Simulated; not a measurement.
This input for EuS in the NiAs-type structure was spoiled on purpose:

```yaml
crystal:
  lattice:
    - [4.084526567026, 0.0, 0.0]
    - [-2.042263283513, 3.537303769477, 0.0]
    - [0.0, 0.0, 7.1347141227]
  atoms:
    - { symbol: Eu, position: [0.0, 0.0, 0.0], spin: 7.0 }
    - { symbol: Eu, position: [0.0, 0.0, 0.5], spin: 7.0 }
    - { symbol: S, position: [0.3333333333333, 0.6666666666667, 0.25] }
    - { symbol: S, position: [0.6666666666667, 0.3333333333333, 0.75] }
basis:
  ecutwfc: 420
  ecutrho_ratio: 4
kpoints:
  mp_grid: { grid: [10, 10, 6] }
hamiltonian:
  xc: pbe
scf:
  max_iter: 50
output:
  forces: true
  stress: true
magnetization:
  spin_polarized: true
```

Launched as:
```sh
dft run input.yaml --threads 2 --pin off --max-ram 2662MiB --backend cpu --events-out ev --progress --plain --runs-dir out
```

Question: What is wrong with it?

Answer: No occupation method. Against the sound input: scf.occupations: {"method": "gaussian", "width": 0.05} → null (the cap on iterations is only a precaution).

What the program printed:

```
Error: YAML parse error: `scf.occupations.method` is required: fixed only where the cell keeps a band gap throughout the run, explicit beside scf.occupations.values (under evaluate: without them), else a smearing such as fermi_dirac (scf.occupations.width is optional; its entry in the input reference gives the default)
```

The input was refused before any iteration. Run time: 0.02 s on 2 threads of Arm Neoverse V2, with other jobs on the host, peak memory 0.022 GiB. The run before the change (PBE, 420 eV, 10×10×6 mesh) gave:

```tsv
run	P (GPa)	gap on the mesh (eV)	cell moment (μB)	largest force component (eV/Å)
sound	0.0	metal	14.00	0.000
```

The two runs also differ in their start: the sound one had the moments 7.45, 7.45, 0.00, 0.00 μB typed, and went on from the state of an earlier run.

This is a trial structure: such lanthanide and actinide compounds mostly take the rock-salt structure.

Of that run: Semilocal functionals without a Hubbard U often give a metal, as here, for f-electron compounds that are insulators. The run wasn't fully tested for a lower electronic state.
